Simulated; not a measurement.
The calculation used DFT PBE, scalar-relativistic, plane waves, PAW. Settings: cutoff 420 eV, Γ-centred meshes spaced at most about 0.3 Å⁻¹, and about 0.25 Å⁻¹ or finer for metals (2π included), Gaussian smearing. No spin polarisation in the final relaxations.

All energies are static (0 K, no zero-point motion).

Two relaxed structures of Sc₂GaS:

A.

```cif
data_structure
_symmetry_space_group_name_H-M 'P4/mmm'
_symmetry_Int_Tables_number 123
_cell_length_a 5.2205
_cell_length_b 5.2205
_cell_length_c 3.6774
_cell_angle_alpha 90.000
_cell_angle_beta 90.000
_cell_angle_gamma 90.000
_cell_volume 100.22
loop_
_atom_site_label
_atom_site_type_symbol
_atom_site_symmetry_multiplicity
_atom_site_Wyckoff_symbol
_atom_site_fract_x
_atom_site_fract_y
_atom_site_fract_z
_atom_site_occupancy
Sc1 Sc 2 f 0.50000 0.00000 0.00000 1
Ga1 Ga 1 a 0.00000 0.00000 0.00000 1
S1 S 1 c 0.50000 0.50000 0.00000 1
```

B.

```cif
data_structure
_symmetry_space_group_name_H-M 'P4/mmm'
_symmetry_Int_Tables_number 123
_cell_length_a 3.7806
_cell_length_b 3.7806
_cell_length_c 6.4000
_cell_angle_alpha 90.000
_cell_angle_beta 90.000
_cell_angle_gamma 90.000
_cell_volume 91.47
loop_
_atom_site_label
_atom_site_type_symbol
_atom_site_symmetry_multiplicity
_atom_site_Wyckoff_symbol
_atom_site_fract_x
_atom_site_fract_y
_atom_site_fract_z
_atom_site_occupancy
Sc1 Sc 1 a 0.00000 0.00000 0.00000 1
Sc2 Sc 1 b 0.00000 0.00000 0.50000 1
Ga1 Ga 1 c 0.50000 0.50000 0.00000 1
S1 S 1 d 0.50000 0.50000 0.50000 1
```

Question: Which placement of the atoms is lower in energy, and by how much?

Answer: A is lower, by 50 meV/atom. The two share one framework of sites and differ in which element sits where. A has space group P4/mmm (No. 123), 25.1 Å³/atom and no gap on its mesh; B has space group P4/mmm (No. 123), 22.9 Å³/atom and no gap. Counting Ga or Sc atoms around S (for each partner element, those within 1.25 times its shortest distance or 1.15 times the sum of covalent radii, where it is the nearest in units of that sum or under 1.3), A and B both have S 4. The lower one is the more open, so pressure narrows the difference. Both come from invented guesses. A third cell relaxed alike, in P4/mmm, lies 0.49 eV/atom below the lower of the two.

In P4/mmm at 25.1 Å³/atom, P4/mmm at 22.9 Å³/atom an odd number of electrons in the primitive cell allows no gap without spin; a larger cell or a magnetic state could open one. A magnetic state wasn't ruled out in cells without spin, among them P4/mmm at 25.1 Å³/atom. Cells relaxed within their symmetry can be saddle points.

Time and hardware: 3 of the runs behind this (PBE cell relaxation; inputs of 4 atoms) took 1.8 to 4.6 min of wall time each, on one thread of Intel Xeon Platinum 8175M (Skylake/Cascade Lake). Launch command: `dft run input.yaml --threads 1 --pin off --max-ram 2560MiB --backend cpu --events-out ev --progress --plain --runs-dir out`. The hosts were shared, and the program was a development build.
